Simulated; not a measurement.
# EuSe: a relaxation

The task, for EuSe: find the bulk's equilibrium cell.

Method: DFT PBE+U, scalar-relativistic, plane waves, PAW.

1 further run of the same task is left out (set aside as unsound or not needed).

## (1) The structure to begin with

Symmetry: Fm-3m, No. 225, cubic system. Conventional cell: a = 6.178 Å, b = 6.178 Å, c = 6.178 Å, α = 90.00°, β = 90.00°, γ = 90.00°. Eu (site symmetry m-3m) is surrounded by 6 Se at 3.09 Å. Se (site symmetry m-3m) is surrounded by 6 Eu at 3.09 Å.

As a file:

```cif
data_structure
_symmetry_space_group_name_H-M 'P 1'
_symmetry_Int_Tables_number 1
_cell_length_a 4.3685
_cell_length_b 4.3685
_cell_length_c 4.3685
_cell_angle_alpha 60.000
_cell_angle_beta 60.000
_cell_angle_gamma 60.000
_cell_volume 58.95
loop_
_atom_site_label
_atom_site_type_symbol
_atom_site_fract_x
_atom_site_fract_y
_atom_site_fract_z
_atom_site_occupancy
Eu1 Eu 0.50000 0.50000 0.50000 1
Se1 Se 0.00000 0.00000 0.00000 1
```

## (2) A first look at the start

Contents of input.yaml:

```yaml
crystal:
  lattice:
    - [0.0, 3.0890002107, 3.0890002107]
    - [3.0890002107, 0.0, 3.0890002107]
    - [3.0890002107, 3.0890002107, 0.0]
  atoms:
    - { symbol: Eu, position: [0.5, 0.5, 0.5], spin: 7.0 }
    - { symbol: Se, position: [0.0, 0.0, 0.0] }
basis:
  ecutwfc: 420
kpoints:
  mp_grid: { grid: [6, 6, 6] }
hamiltonian:
  xc: pbe
  hubbard: { sites: [{ species: Eu, l: f, u_eff: 6.0 }] }
scf:
  occupations: { method: gaussian, width: 0.1 }
output:
  forces: true
  stress: true
  eigenvalues: true
  hubbard: { sites: [{ species: Eu, l: f }] }
  populations: true
magnetization:
  spin_polarized: true
```

The run is started by

```bash
$ dft run input.yaml --threads 4 --pin off --max-ram 10240MiB --backend cpu --events-out ev --progress --plain --runs-dir out
```

What it wrote (excerpt; [...] marks lines left out):

```text
[...]
SCF converged after 12 iterations (6 of them in the search for the orbital order of the open f shells)
an eigenvalue changed by more than its tolerance at an iteration that met the thresholds in force, so the SCF went on 1 time: the last check found none over its tolerance
Magnetization: 7.0000 μB (20.0000 up, 13.0000 down)
Absolute magnetization: 7.1326 μB (∫|ρ↑−ρ↓|, with the PAW one-centre terms)
Spin contamination: 0.0089 ħ² per cell (⟨S²⟩ above its minimum at these occupations)
Per-site moments (μB) at R_I (Å): [(6.8914708741193715, 1.27421258691375), (-0.063893499128603, 1.27421258691375)]
Free energy (F): -14239.424919 eV
[...]
E sigma→0 (E₀):  -14239.424919 eV
Fermi energy:    9.736426 eV
[...]
--- Forces (eV/Å), atoms counted from 1 ---
  atom   1  Eu     0.00000000    -0.00000000     0.00000000
  atom   2  Se     0.00000000     0.00000000     0.00000000
[...]
--- Stress (GPa, compression-positive) ---
        1.058955       0.000000       0.000000
        0.000000       1.058955       0.000000
       -0.000000       0.000000       1.058955
  P = ⅓ Tr σ = 1.0590 GPa (10.590 kbar)
--- Band table (eV; the first three rows and the last of 32) ---
  k-point 0 ↑: bands = ["-37.1775", "-37.1775", "-37.1725", "-37.1725", "-37.1725", "-30.3891", "-9.2162", "-9.2162", "-9.2162", "-2.8981", "7.3949", "7.3949", "7.3949", "7.9905", "8.1535", "8.1535", "8.1535", "9.3617", "9.3617", "9.3617", "11.3213", "11.8800", "11.8800", "11.8800", [...]
Occupation matrices written to <dir>
--- Löwdin populations: 2 sites ---
  site symbol       q [e]    m [muB]
     0     Eu     16.6799     7.0817
     1     Se     16.2931    -0.0870
  spilling = 0.000820 (of n_electrons = 33.000000)
--- Occupation matrices: 1 shell (run DFT+U table (all-electron-ortho-atomic); ε = 9.94e-4) ---
  Eu0 f_4F: site group Oh (m-3m)
  Eu0 f_4F up     Tr n = 6.9774  λ = 0.996 0.996 0.996 0.998 0.998 0.998 0.998  [3× z3 0.33 (T1u 1.00) T1u(1.00) | 4× z(x2-y2) 0.25 (T2u 0.75) T2u(0.75)]
  Eu0 f_4F dn     Tr n = 0.0120  λ = 0.000 0.001 0.001 0.001 0.003 0.003 0.003  [xyz 1.00 (A2u 1.00) A2u(1.00) | 3× z(x2-y2) 0.33 (T2u 1.00) T2u(1.00) | 3× z3 0.33 (T1u 1.00) T1u(1.00)]
  Tr n, λ and their labels are of the run-group-symmetrised matrices; stabiliser: 48 of 96 elements of G0×{1,Θ} (closed), max defect 3.8e-15 at τ = 2.1e-4
```

Wall time 5.7 s (4 threads of Intel Xeon at 2.70GHz, shared host); peak memory 0.45 GiB.

By site:

```
atom  moment in the atom's sphere (μB)  Löwdin electrons
 Eu1                              6.89             16.68
 Se2                             -0.06             16.29
```

Read-out: pressure 1.1 GPa, largest force 0.00 eV/Å, gap on this mesh 0.75 eV. By this gap the next run takes a mesh of 8×8×8 and a smearing of 0.02 eV.

## (3) The relaxation

Contents of input.yaml:

```yaml
crystal:
  lattice:
    - [0.0, 3.0890002107, 3.0890002107]
    - [3.0890002107, 0.0, 3.0890002107]
    - [3.0890002107, 3.0890002107, 0.0]
  atoms:
    - { symbol: Eu, position: [0.5, 0.5, 0.5], spin: 7.58 }
    - { symbol: Se, position: [0.0, 0.0, 0.0] }
basis:
  ecutwfc: 420
kpoints:
  mp_grid: { grid: [8, 8, 8] }
hamiltonian:
  xc: pbe
  hubbard: { sites: [{ species: Eu, l: f, u_eff: 6.0 }] }
scf:
  occupations: { method: gaussian, width: 0.02 }
  lower_state_search: "off"
output:
  forces: true
  stress: true
  eigenvalues: true
  populations: true
magnetization:
  spin_polarized: true
relax:
  adjacent_minimum: "off"
  f_tol: 0.005
  max_steps: 80
  cell: { stress_tol: 0.05 }
checkpoint:
  read: start.run
  write: ck
  compress: false
  write_wavefunctions: false
  write_every: 100000
```

The run is started by

```bash
$ dft run input.yaml --threads 4 --pin off --max-ram 10240MiB --backend cpu --events-out ev --progress --plain --runs-dir out
```

What it wrote:

```text
Warning: checkpoint.read: spin seed differs: saved 54960c892702…, current 638276f8f1f8…; the loaded state replaces the seed-built initial guess (but the starting_ns of a DFT+U solve that opens without the state's occupation matrices), so the run may converge into the producing seed's basin, or, where the symmetry group that follows from this deck's starting moments and starting_ns does not hold the saved magnetisation, lose that magnetisation at its first build. Where atoms have moved since the state was saved, this difference can also decide whether moments are moved with them. A self-consistent run of this deck without the state starts from its starting moments and, under a DFT+U term, its starting_ns
Warning: RAYON_NUM_THREADS=4 ignored (pool sized by the plan → 4); use --threads N
Eu: projections on atomic orbitals take those of the free atom [Kr 4d10] 4f7 5s2 5p6 5d0 6s2, of charge +0.00 (hamiltonian.pseudopotentials.projection_atoms); the dataset's partial waves leave at most 1.0e-3 of an orbital's norm unspanned inside its sphere
Se: projections on atomic orbitals take those of the free atom [Ar] 3d10 4s2 4p4, of charge +0.00 (hamiltonian.pseudopotentials.projection_atoms); the dataset's partial waves leave at most 2.3e-6 of an orbital's norm unspanned inside its sphere
Engine: dft, x86_64-unknown-linux-gnu
Pseudopotentials: kind: paw
Pseudopotential: Eu, paw, valence charge 17, recommended cutoff 420 eV (normal), Eu.paw
Pseudopotential: Se, paw, valence charge 16, recommended cutoff 420 eV (normal), Se.paw
Functional definition: PBE
  parameter kappa = 0.804
  parameter beta = 0.06672455060314922
  exchange = pbe_x(kappa = kappa, mu = beta*pi^2/3)
  correlation = pbe_c(beta = beta)
Crystal: 2 atoms, lattice volume = 58.950 Å³
Basis set: ecut = 420 eV, 1139 PW (Γ), exchange–correlation on 60×60×60 points (8 copies of the dense FFT grid, shifted against one another)
Bands: 25, of which v1, the nominal top of the filled ones, is band 17 counted from 1 (16 counted from 0)
Symmetry: 48 space group operations
Space group: Fm-3m (ITA 225), of the structure as read, at distance tolerance 3.9e-5 Å
Magnetic group: BNS 225.116 (UNI 1618), of the structure as read, at distance tolerance 3.9e-5 Å
k-points: 29 of 512
Non-local potential: Eu, projectors of the file, l = 0: 3, l = 1: 2, l = 2: 2, l = 3: 3
Non-local potential: Se, projectors of the file, l = 0: 2, l = 1: 2, l = 2: 3, l = 3: 1
PAW form: soft (Blöchl's): semilocal exchange-correlation on the pseudo side does not see the compensation charge
PAW one-centre angular grid: Eu, 590 points (default); XC on 64 Gauss nodes
PAW one-centre angular grid: Se, 590 points (default); XC on 64 Gauss nodes
Initial density: read from a saved state, or passed on in memory by an earlier SCF of this step, an earlier step, the calling program or the single point that the run made first
Starting moments: Σ|m| = 7.58 μB on 1 of 2 sites; this step starts from the density that it was given
Initial wavefunctions: pseudopotential atomic-orbital guess
Functional: x = pbe(κ = 0.804, μ = 0.2195149727645171), c = pbe(β = 0.06672455060314922)
iter 1 solved again at ethr=1.79e-8 eV; its pass at ethr=3.10e-3 eV (dr2=5.92e-6 eV) is discarded
SCF iter   1: F=—  HF=-14239.426249 eV  |F-HF|=—  |Δ(HF+E_count)|=         —  Δρ=5.56e-5 (↑5.56e-5 ↓1.25e-5)  dr2=3.68e-6  dr2_m=2.97e-7  M=7.000 μB ∫|m|=7.138 μB  β_m=0.30  ethr=1.79e-8  ⟨swp⟩=4.0  Hψ=11184  notcnv=0
preconditioner: auto → none  [insulator: Δε(μ)=0.749 eV  Ē_g=13.638 eV  σ=0.020 eV  W_gap=1.00  n_scr=14 (ndim 8)  ℏωp=22.2 eV  f_vac=0.021  D(μ)=0.00/eV (n_scr^D=0)  ε∞_Penn≈3.6]
SCF iter   2: F=—  HF=-14239.426247 eV  |F-HF|=—  |Δ(HF+E_count)|=   1.18e-6  Δρ=2.56e-5 (↑2.56e-5 ↓4.10e-6)  dr2=5.69e-7  dr2_m=9.32e-8  M=7.000 μB ∫|m|=7.138 μB  β_m=0.39  ethr=1.11e-8  ⟨swp⟩=2.4  Hψ=1913  notcnv=0
SCF iter   3: F=-14239.426248 eV  HF=-14239.426247 eV  |F-HF|=5.97e-8  |Δ(HF+E_count)|=   3.54e-8  Δρ=9.67e-6 (↑9.67e-6 ↓6.41e-6)  dr2=3.89e-8  dr2_m=2.65e-8  M=7.000 μB ∫|m|=7.138 μB  ethr=3.03e-10  ⟨swp⟩=6.0  Hψ=6007  notcnv=0
SCF 1 converged in 3 iterations: F = -14239.426248 eV  dr2 = 3.89e-8
relax step   1: F+E_penalty+E_count = -14239.42624753 eV  Δ(F+E_penalty+E_count) = +0.000e0 eV  max|allowed force component| = 4.733e-30 eV/Å  Δτ_max = 0.0000 Å  P = +1.042 GPa  Ω = 58.950 Å³  (3 SCF iters, dr2 threshold 1.00e-7 eV, accepted)
Crystal: 2 atoms, lattice volume = 60.722 Å³
Basis set: ecut = 420 eV, 1243 PW (Γ), exchange–correlation on 60×60×60 points (8 copies of the dense FFT grid, shifted against one another)
Initial density: handed on by an earlier stage of this run
Initial wavefunctions: those handed on with the density
iter 1 solved again at ethr=5.78e-6 eV; its pass at ethr=3.10e-3 eV (dr2=1.91e-3 eV) is discarded
SCF iter   1: F=—  HF=-14239.424408 eV  |F-HF|=—  |Δ(HF+E_count)|=         —  Δρ=4.64e-3 (↑4.64e-3 ↓3.64e-3)  dr2=1.85e-3  dr2_m=9.42e-3  M=7.000 μB ∫|m|=7.131 μB  β_m=0.30  ethr=5.78e-6  ⟨swp⟩=2.0  Hψ=9501  notcnv=0
preconditioner: auto → none  [insulator: Δε(μ)=0.894 eV  Ē_g=13.561 eV  σ=0.020 eV  W_gap=1.00  n_scr=14 (ndim 8)  ℏωp=21.8 eV  f_vac=0.034  D(μ)=0.00/eV (n_scr^D=0)  ε∞_Penn≈3.6]
SCF iter   2: F=—  HF=-14239.426523 eV  |F-HF|=—  |Δ(HF+E_count)|=   2.12e-3  Δρ=2.93e-3 (↑2.93e-3 ↓2.80e-3)  dr2=2.38e-4  dr2_m=4.53e-3  M=7.000 μB ∫|m|=7.133 μB  β_m=0.55  ethr=5.61e-6  ⟨swp⟩=2.7  Hψ=2616  notcnv=0
SCF iter   3: F=—  HF=-14239.429716 eV  |F-HF|=—  |Δ(HF+E_count)|=   3.19e-3  Δρ=1.50e-3 (↑1.50e-3 ↓6.45e-4)  dr2=6.37e-4  dr2_m=6.13e-4  M=7.000 μB ∫|m|=7.135 μB  β_m=0.49  ethr=7.20e-7  ⟨swp⟩=2.5  Hψ=2996  notcnv=0
SCF iter   4: F=—  HF=-14239.429662 eV  |F-HF|=—  |Δ(HF+E_count)|=   5.40e-5  Δρ=1.48e-4 (↑1.02e-4 ↓1.48e-4)  dr2=3.75e-6  dr2_m=8.11e-6  M=7.000 μB ∫|m|=7.136 μB  β_m=0.59  ethr=7.20e-7  ⟨swp⟩=2.7  Hψ=2730  notcnv=0
SCF iter   5: F=—  HF=-14239.429662 eV  |F-HF|=—  |Δ(HF+E_count)|=   5.04e-7  Δρ=5.71e-5 (↑5.71e-5 ↓2.12e-5)  dr2=1.03e-6  dr2_m=7.38e-7  M=7.000 μB ∫|m|=7.137 μB  β_m=0.59  ethr=1.14e-8  ⟨swp⟩=2.1  Hψ=2398  notcnv=0
SCF iter   6: F=-14239.429662 eV  HF=-14239.429662 eV  |F-HF|=6.92e-9  |Δ(HF+E_count)|=   4.16e-7  Δρ=8.94e-6 (↑6.21e-6 ↓8.94e-6)  dr2=2.73e-8  dr2_m=2.85e-8  M=7.000 μB ∫|m|=7.137 μB  ethr=6.06e-10  ⟨swp⟩=4.3  Hψ=6782  notcnv=0
SCF 2 converged in 6 iterations: F = -14239.429662 eV  dr2 = 2.73e-8
relax step   2: F+E_penalty+E_count = -14239.42966194 eV  Δ(F+E_penalty+E_count) = -3.414e-3 eV  max|allowed force component| = 5.575e-29 eV/Å  Δτ_max = 0.0000 Å  P = -0.258 GPa  Ω = 60.722 Å³  energy of the carried Pulay correction = -7.162e-4 eV  (6 SCF iters, dr2 threshold 2.00e-7 eV, accepted)
Crystal: 2 atoms, lattice volume = 60.362 Å³
iter 1 solved again at ethr=2.40e-7 eV; its pass at ethr=3.10e-3 eV (dr2=7.92e-5 eV) is discarded
SCF iter   1: F=—  HF=-14239.429902 eV  |F-HF|=—  |Δ(HF+E_count)|=         —  Δρ=9.33e-4 (↑9.33e-4 ↓7.26e-4)  dr2=7.40e-5  dr2_m=3.77e-4  M=7.000 μB ∫|m|=7.138 μB  β_m=0.30  ethr=2.40e-7  ⟨swp⟩=2.4  Hψ=8445  notcnv=0
preconditioner: auto → none  [insulator: Δε(μ)=0.865 eV  Ē_g=13.588 eV  σ=0.020 eV  W_gap=1.00  n_scr=14 (ndim 8)  ℏωp=21.9 eV  f_vac=0.024  D(μ)=0.00/eV (n_scr^D=0)  ε∞_Penn≈3.6]
SCF iter   2: F=—  HF=-14239.429986 eV  |F-HF|=—  |Δ(HF+E_count)|=   8.38e-5  Δρ=5.84e-4 (↑5.84e-4 ↓5.60e-4)  dr2=9.29e-6  dr2_m=1.79e-4  M=7.000 μB ∫|m|=7.138 μB  β_m=0.55  ethr=2.24e-7  ⟨swp⟩=2.0  Hψ=2255  notcnv=0
SCF iter   3: F=—  HF=-14239.430111 eV  |F-HF|=—  |Δ(HF+E_count)|=   1.26e-4  Δρ=3.06e-4 (↑3.06e-4 ↓1.31e-4)  dr2=2.50e-5  dr2_m=2.56e-5  M=7.000 μB ∫|m|=7.138 μB  β_m=0.48  ethr=2.82e-8  ⟨swp⟩=2.2  Hψ=2833  notcnv=0
SCF iter   4: F=—  HF=-14239.430110 eV  |F-HF|=—  |Δ(HF+E_count)|=   1.69e-6  Δρ=2.95e-5 (↑2.29e-5 ↓2.95e-5)  dr2=1.24e-7  dr2_m=3.53e-7  M=7.000 μB ∫|m|=7.137 μB  β_m=0.60  ethr=5.04e-10  ⟨swp⟩=5.6  Hψ=7939  notcnv=0
SCF iter   5: F=-14239.430110 eV  HF=-14239.430110 eV  |F-HF|=5.31e-8  |Δ(HF+E_count)|=   1.44e-8  Δρ=1.01e-5 (↑1.01e-5 ↓4.05e-6)  dr2=3.52e-8  dr2_m=2.37e-8  M=7.000 μB ∫|m|=7.137 μB  ethr=3.76e-10  ⟨swp⟩=5.8  Hψ=6153  notcnv=0
SCF 3 converged in 5 iterations: F = -14239.430110 eV  dr2 = 3.52e-8
relax step   3: F+E_penalty+E_count = -14239.43010956 eV  Δ(F+E_penalty+E_count) = -4.476e-4 eV  max|allowed force component| = 2.380e-29 eV/Å  Δτ_max = 0.0000 Å  P = -0.011 GPa  Ω = 60.362 Å³  energy of the carried Pulay correction = -5.735e-4 eV  (5 SCF iters, dr2 threshold 1.66e-7 eV, accepted)
Initial wavefunctions: pseudopotential atomic-orbital guess (no wavefunctions were taken with the density)
iter 1 solved again at ethr=3.52e-8 eV; its pass at ethr=3.10e-3 eV (dr2=1.16e-5 eV) is discarded
SCF iter   1: F=—  HF=-14239.429416 eV  |F-HF|=—  |Δ(HF+E_count)|=         —  Δρ=1.66e-4 (↑1.66e-4 ↓1.63e-4)  dr2=1.98e-6  dr2_m=2.22e-7  M=7.000 μB ∫|m|=7.137 μB  β_m=0.30  ethr=3.52e-8  ⟨swp⟩=3.7  Hψ=10852  notcnv=0
preconditioner: auto → none  [insulator: Δε(μ)=0.866 eV  Ē_g=13.586 eV  σ=0.020 eV  W_gap=1.00  n_scr=14 (ndim 8)  ℏωp=21.9 eV  f_vac=0.024  D(μ)=0.00/eV (n_scr^D=0)  ε∞_Penn≈3.6]
SCF iter   2: F=—  HF=-14239.430057 eV  |F-HF|=—  |Δ(HF+E_count)|=   6.41e-4  Δρ=1.16e-4 (↑1.16e-4 ↓1.14e-4)  dr2=8.06e-7  dr2_m=1.12e-7  M=7.000 μB ∫|m|=7.137 μB  β_m=0.56  ethr=6.00e-9  ⟨swp⟩=2.0  Hψ=1727  notcnv=0
SCF iter   3: F=—  HF=-14239.430650 eV  |F-HF|=—  |Δ(HF+E_count)|=   5.93e-4  Δρ=1.89e-5 (↑1.89e-5 ↓1.83e-5)  dr2=1.26e-7  dr2_m=4.64e-9  M=7.000 μB ∫|m|=7.137 μB  β_m=0.51  ethr=2.44e-9  ⟨swp⟩=2.4  Hψ=2217  notcnv=0
SCF iter   4: F=—  HF=-14239.430664 eV  |F-HF|=—  |Δ(HF+E_count)|=   1.41e-5  Δρ=4.79e-6 (↑4.79e-6 ↓3.59e-6)  dr2=3.43e-9  dr2_m=2.20e-9  M=7.000 μB ∫|m|=7.137 μB  β_m=0.56  ethr=3.81e-10  ⟨swp⟩=2.1  Hψ=2389  notcnv=0
SCF iter   5: F=—  HF=-14239.430665 eV  |F-HF|=—  |Δ(HF+E_count)|=   5.64e-7  Δρ=8.53e-7 (↑8.53e-7 ↓7.34e-7)  dr2=1.19e-9  dr2_m=6.86e-11  M=7.000 μB ∫|m|=7.137 μB  β_m=0.50  ethr=1.04e-11  ⟨swp⟩=2.0  Hψ=2125  notcnv=0
SCF iter   6: F=—  HF=-14239.430665 eV  |F-HF|=—  |Δ(HF+E_count)|=   6.41e-9  Δρ=5.31e-7 (↑5.31e-7 ↓5.04e-7)  dr2=4.52e-11  dr2_m=5.00e-11  M=7.000 μB ∫|m|=7.137 μB  β_m=0.61  ethr=3.60e-12  ⟨swp⟩=2.0  Hψ=2110  notcnv=0
SCF iter   7: F=-14239.430665 eV  HF=-14239.430665 eV  |F-HF|=2.07e-9  |Δ(HF+E_count)|=   5.28e-9  Δρ=2.27e-7 (↑2.27e-7 ↓2.26e-7)  dr2=3.10e-12  dr2_m=3.28e-12  M=7.000 μB ∫|m|=7.137 μB  ethr=1.00e-12  ⟨swp⟩=6.1  Hψ=5863  notcnv=0
SCF 4 converged in 7 iterations: F = -14239.430665 eV  dr2 = 3.10e-12
relax step   4: F+E_penalty+E_count = -14239.43066457 eV  Δ(F+E_penalty+E_count) = -5.550e-4 eV  max|allowed force component| = 1.614e-29 eV/Å  Δτ_max = 0.0000 Å  P = -0.011 GPa  Ω = 60.362 Å³  stress off target by 1.12e-2 GPa  SCF on the basis re-selected at this cell (its energy is not comparable with the rows above)  (7 SCF iters)
basis re-selected at this cell: Δ(F+E_penalty+E_count) = -5.550e-4 eV, ΔP = -0.000 GPa vs the last step (what re-selecting the basis moved, of the pressure what is left beyond the Pulay correction that the steps carried, after the strain that the cell walked since its last selection, with what the two solves' SCF thresholds leave and, on support functions, any second-order correction that the steps lacked; it is no measure of the basis error at this ecutwfc). This SCF's stress stands 1.12e-2 GPa from its target on what of the cell is left free (relax.cell.stress_tol is 5.00e-2 GPa) and its largest allowed force component is 1.61e-29 eV/Å (relax.f_tol is 5.00e-3 eV/Å): within both
SCF converged after 7 iterations
Magnetization: 7.0000 μB (20.0000 up, 13.0000 down)
Absolute magnetization: 7.1332 μB (∫|ρ↑−ρ↓|, with the PAW one-centre terms)
Spin contamination: 0.0089 ħ² per cell (⟨S²⟩ above its minimum at these occupations)
Per-site moments (μB) at R_I (Å): [(6.898253852617801, 1.28430696032047), (-0.06425896941896024, 1.28430696032047)]
Free energy (F): -14239.430665 eV
Harris-Foulkes:  -14239.430665 eV  (|F-HF|=2.07e-9)
Internal energy: -14239.430665 eV  (E = F + TS)
E sigma→0 (E₀):  -14239.430665 eV
Fermi energy:    9.442969 eV
--- Per-component energies (eV) ---
  E_band       = -393.354807
  E_kinetic    = 469.333472
  E_local      = -4451.679260  (includes V_loc(G=0)·N_el)
  E_nonlocal   = -115.091574
  E_hartree    = 2017.336433
  E_xc         = -281.580562
  E_vxc        = -301.285169  (∫ρ·V_xc dr)
  E_hubbard    = 0.095401  (on-site DFT+U / exact-exchange correction)
  E_vhub       = -20.781827  (the Hubbard potential's part of the band-sum identity)
  E_paw        = -8303.262171  (= ΣΔE_a)
  E_vpaw       = -8.522719  (= ΣTr[D̂ρ^β])
  E_aug_tail   = -0.000606  (compensation charges beyond the density's cutoff)
  E_ewald      = -3574.581799
  E_smearing   = -0.000000  (= −TS)
  E_closure    = 0.000000  (closes the sum)
  Σ components = -14239.430665   (vs F -14239.430665, Δ=0.00e0)
--- Forces (eV/Å), atoms counted from 1 ---
  atom   1  Eu     0.00000000    -0.00000000    -0.00000000
  atom   2  Se    -0.00000000    -0.00000000    -0.00000000
  max |Σ_I F_I| component: 3.08e-29 eV/Å
--- Stress (GPa, compression-positive) ---
       -0.011188      -0.000000      -0.000000
        0.000000      -0.011188       0.000000
       -0.000000       0.000000      -0.011188
  P = ⅓ Tr σ = -0.0112 GPa (-0.112 kbar)
--- Band table (eV; the first three rows and the last of 58) ---
  k-point 0 ↑: bands = ["-37.4618", "-37.4618", "-37.4571", "-37.4571", "-37.4571", "-30.7378", "-9.5626", "-9.5626", "-9.5626", "-3.1298", "7.0991", "7.0991", "7.0991", "7.6554", "7.8088", "7.8088", "7.8088", "9.0104", "9.0104", "9.0104", "10.9161", "11.5998", "11.5998", "11.5998", "12.3826"]
  k-point 1 ↑: bands = ["-37.4618", "-37.4618", "-37.4571", "-37.4571", "-37.4571", "-30.7367", "-9.5977", "-9.5647", "-9.5647", "-3.0388", "6.8666", "7.0857", "7.0857", "7.6660", "7.7913", "7.7913", "7.8095", "8.4833", "8.7119", "8.7119", "11.4246", "11.8534", "11.8534", "12.0466", "12.9114"]
  k-point 2 ↑: bands = ["-37.4618", "-37.4618", "-37.4571", "-37.4571", "-37.4571", "-30.7342", "-9.6800", "-9.5699", "-9.5699", "-2.8159", "6.2190", "7.0415", "7.0415", "7.6877", "7.7517", "7.7517", "7.8110", "8.0124", "8.2118", "8.2118", "11.7722", "12.4928", "12.4928", "13.4341", "14.1454"]
  k-point 28 ↓: bands = ["-37.4731", "-37.4730", "-37.4685", "-37.4685", "-37.4684", "-27.5874", "-7.3682", "-7.3682", "-7.3492", "-2.6436", "6.7638", "7.0233", "7.0233", "12.8253", "12.8253", "14.3282", "14.9707", "15.9766", "18.0730", "18.0730", "18.1385", "18.1781", "18.4286", "18.4286", "18.4614"]
Occupation matrices written to <dir>
--- Relaxed structure (3 steps of the walk, 3 accepted, 1 SCFs on fresh bases) ---
  F+E_penalty+E_count = -14239.43066457 eV   max|allowed force component| = 1.614e-29 eV/Å   (the final SCF, on the basis selected at the relaxed cell)
  cell:  # Å, volume = 60.3621 Å³
    - [-1.2738430082238975e-34, 3.113471418958715, 3.113471418958715]
    - [3.113471418958715, 1.6559959106910665e-34, 3.113471418958715]
    - [3.113471418958715, 3.113471418958715, -1.019074406579118e-34]
  atoms:
    - { symbol: Eu, position: [0.5, 0.5, 0.5] }
    - { symbol: Se, position: [2.110739685383371e-36, -2.4354688677387755e-36, -2.110739685444802e-36] }
--- Löwdin populations: 2 sites ---
  site symbol       q [e]    m [muB]
     0     Eu     16.6547     7.0814
     1     Se     16.3174    -0.0866
  spilling = 0.000843 (of n_electrons = 33.000000)
```

It took 9.9 s on 4 threads of Intel Xeon at 2.70GHz, shared host; peak memory 0.51 GiB.

Step by step:

| step | energy from step 1 (eV/cell) | largest force component (eV/Å) | pressure (GPa) | volume (Å³) |
| --- | --- | --- | --- | --- |
| 1 | 0.0000 | 0.0000 | 1.04 | 58.95 |
| 2 | -0.0034 | 0.0000 | -0.26 | 60.72 |
| 3 | -0.0039 | 0.0000 | -0.01 | 60.36 |
| 4 | -0.0044 | 0.0000 | -0.01 | 60.36 |

Step 1 is the start. Step 4 repeats the geometry before it on a plane-wave basis chosen anew for that cell, so its energy need not be comparable with the rows above.

Lengths and angles in the start's conventional setting:

|  | before | after | change |
| --- | --- | --- | --- |
| a (Å) | 6.178 | 6.227 | +0.8 % |
| b (Å) | 6.178 | 6.227 | +0.8 % |
| c (Å) | 6.178 | 6.227 | +0.8 % |
| volume (Å³/atom) | 29.48 | 30.18 | +2.4 % |
| shortest distance (Å) | 3.089 | 3.113 | +0.8 % |
| space group (0.01 Å) | Fm-3m | Fm-3m | same |

Forces and stress were held to the start's 48 operations: a distortion of lower symmetry was not tested.

start.run is the saved state of the run that this one goes on from.

By site:

| atom | moment in the atom's sphere (μB) | Löwdin electrons |
| --- | --- | --- |
| Eu1 | 6.90 | 16.65 |
| Se2 | -0.06 | 16.32 |

## (4) Results

| quantity | value |
| --- | --- |
| bulk: relaxed cell (conventional) | a = 6.227 Å, b = 6.227 Å, c = 6.227 Å, α = 90.00°, β = 90.00°, γ = 90.00° |
| bulk: space group (0.01 Å) | Fm-3m (No. 225) |
| bulk: volume | 30.18 Å³/atom |
| bulk: total moment | 7.00 μB/cell |

In words: The bulk cell grew by 2.4 % in volume on relaxing. Other magnetic orders or occupations could lie lower; they were not searched in full. Spin-orbit coupling is left out, which matters for the bands of Eu.
